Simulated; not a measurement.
A plane-wave DFT run (scalar-relativistic PAW potentials unless the input names others): input and command.

```yaml
crystal:
  lattice:
    - [2.3172213764, 1.3378483854, 6.905274942]
    - [-2.3172213764, 1.3378483854, 6.905274942]
    - [0.0, -2.6756967708, 6.905274942]
  atoms:
    - { symbol: Ca, position: [0.2484767211, 0.2484767211, 0.2484767211] }
    - { symbol: Ca, position: [0.4178244684, 0.4178244684, 0.4178244684] }
    - { symbol: Bi, position: [0.0003988105, 0.0003988105, 0.0003988105] }
basis:
  ecutwfc: 420
kpoints:
  mp_grid: { grid: [12, 12, 12] }
hamiltonian:
  xc: pbe
scf:
  max_iter: 75
output:
  forces: true
  eigenvalues: true
  stress: true
```

```bash
dft run input.yaml --threads 1 --pin off --max-ram 2560MiB --backend cpu --events-out ev --progress --plain --runs-dir out
```

Task: What is wrong with this input?

Result: The program refuses it, because of no occupation method (scf.occupations: {"method": "gaussian", "width": 0.1} → not typed). With the sound run's settings it is accepted.

Abridged log:
```
Error: YAML parse error: `scf.occupations.method` is required: fixed only where the cell keeps a band gap throughout the run, explicit beside scf.occupations.values (under evaluate: without them), else a smearing such as fermi_dirac (scf.occupations.width is optional; its entry in the input reference gives the default)
```